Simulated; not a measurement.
A relaxed cell of CaYAuC6N6 is given with its symmetry left out. The cell was found from a structure generator's guess, not taken from experiment.

Computed with DFT PBE, scalar-relativistic, plane waves, PAW. Cutoff 420 eV, Γ-centred mesh, Gaussian smearing, collinear spin.

```xyz
15
Lattice="0.0000 6.0241 6.0241 6.0241 0.0000 6.0241 6.0241 6.0241 0.0000" Properties=species:S:1:pos:R:3 pbc="T T T"
Ca    9.0362    9.0362    9.0362
Y     0.0000    0.0000    0.0000
C     2.4740    6.0241    6.0241
C     6.0241    6.0241    9.5743
C     6.0241    2.4740    6.0241
C     9.5743    6.0241    6.0241
C     6.0241    6.0241    2.4740
C     6.0241    9.5743    6.0241
Au    6.0241    6.0241    6.0241
N     3.6437    6.0241    6.0241
N     6.0241    6.0241    8.4046
N     6.0241    3.6437    6.0241
N     8.4046    6.0241    6.0241
N     6.0241    6.0241    3.6437
N     6.0241    8.4046    6.0241
```

The zero of energy is the elements' standard structures at the same level (N₂ as a molecule); no fitted shifts are applied.

(1) What space group does it have?

(2) How far does it lie from the elements in energy?

(3) Is it a metal?

(4) Which magnetic moments does it keep?

(5) From what recipe could a structure generator have reached it?

Results:

(1) F-43m (No. 216). Conventional cell: a = 12.048 Å. Ca has 12 C at 4.29 Å and 12 N at 4.31 Å (long against covalent radii, as for large ions); around Y lie 6 C at 2.47 Å; C has 1 N at 1.17 Å, 1 Y at 2.47 Å, 4 C at 3.50 Å, 1 Au at 3.55 Å, 4 N at 4.27 Å, 2 Ca at 4.29 Å and 4 N at 4.40 Å; Au has 6 N at 2.38 Å; N has 1 C at 1.17 Å, 1 Au at 2.38 Å, 4 N at 3.37 Å, 1 Y at 3.64 Å, 4 C at 4.27 Å, 2 Ca at 4.31 Å and 4 C at 4.40 Å.

(2) +0.51 eV/atom. A positive value: parting into the elements would lower its energy.

(3) Yes, bands cross the Fermi level on the 6×6×6 mesh.

(4) 0.06 μB per atom net, the space between the atoms included; by site: Ca 0.3; Au 0.3 μB.

(5) One such recipe: cyanide-bridged rock-salt net of two metals, 1 guest cations a cell (F-43m, No. 216). Other recipes can lead to the same cell.

The last run used collinear spin, a 6×6×6 mesh for its 15-atom cell and Gaussian smearing of 0.10 eV. Spin–orbit coupling, which can matter for Au, is left out. The reference form of C is held partly by dispersion forces, which this level lacks. The magnetic state reached may not be the lowest. A structure relaxed within its symmetry needn't be a true minimum.

Wall time of the runs with 15 atoms in the input, where recorded: PBE single point, 66 s; PBE cell relaxation (2 runs), 7.6 to 9.8 min each. They ran on one thread of Intel Xeon Platinum 8259CL (Skylake/Cascade Lake). Launch command: `dft run input.yaml --threads 1 --pin off --max-ram 2560MiB --backend cpu --events-out ev --progress --plain --runs-dir out`. The times give a sense of scale, and aren't a controlled comparison. The hosts were shared, and the program was a development build.
